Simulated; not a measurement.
**Relaxing an invented NaHgH2 structure**

Level of theory: DFT PBE, scalar-relativistic, plane waves, PAW. Cutoff 420 eV, Gaussian smearing, Γ-centred meshes. Cell and atoms relax on a converged mesh. In metals the finer mesh still leaves noise of several meV/atom or more. The steps can't lower the symmetry of their start. No spin polarisation.

Recipe of this trial structure of NaHgH2: ordered mixture on the cation sites of caesium chloride (P4/mmm, No. 123) (occupants of the shared sites, in ratio, Hg: 1, Na: 1). The dimensions are guesses.

```
CELL_PARAMETERS angstrom
3.05996 0.00000 0.00000
0.00000 3.05996 0.00000
0.00000 0.00000 6.11991
ATOMIC_POSITIONS crystal
Na 0.00000 0.00000 0.50000
Hg 0.00000 0.00000 0.00000
H 0.50000 0.50000 0.25000
H 0.50000 0.50000 0.75000
```

Formation energies are uncorrected and refer to the elements' standard structures at the same level (H₂ as a molecule). The references include crystalline Hg.

Question: Which structure results?

Answer: The symmetry stays P4/mmm (No. 123). The volume per atom grows by 47.0 %, from 14.3 to 21.1 Å³. The shortest distance goes from 2.65 Å (Hg–H and Na–H) to 0.77 Å (H–H). The ratio c/a of the conventional cell changes by a factor of 0.83. The energy falls by about 0.33 eV/atom (the start's value is from the coarse mesh). The end is written in a standard setting, so origin, axes and order of atoms can differ from the start's. Conventional cell: a = 3.704 Å, c = 6.142 Å. Around Na lie 8 H at 2.65 Å and 2 Hg at 3.07 Å; Hg is surrounded by 2 Na at 3.07 Å; around H lie 1 H at 0.77 Å and 4 Na at 2.65 Å.

```yaml
crystal:
  lattice:
    - [3.70385, 0.00000, 0.00000]
    - [0.00000, 3.70385, 0.00000]
    - [0.00000, 0.00000, 6.14172]
  atoms:
    - { symbol: Na, position: [0.00000, 0.00000, 0.50000] }
    - { symbol: Hg, position: [0.00000, 0.00000, 0.00000] }
    - { symbol: H, position: [0.50000, 0.50000, 0.43695] }
    - { symbol: H, position: [0.50000, 0.50000, 0.56305] }
```

Question: Give its energy and gap.

Answer: The energy over the elements is +0.13 eV/atom and the gap on the 12×12×8 mesh of the 4-atom cell is 0 eV (a metal).

It can't be a ground state, since the elements alone are lower.

The last run used Gaussian smearing of 0.10 eV. Spin–orbit coupling, which can matter for Hg, is left out. The cell is a metal run without spin; a magnetic state may lie lower. With hydrogen, zero-point motion can shift formation energies by some tens of meV/atom. Symmetry constrained the relaxation, so the result can be a saddle point. In all, the 3 runs took 5.6 min on 1 thread of AMD EPYC 7R43 64-Core Processor (Zen 3), with other jobs on the host.
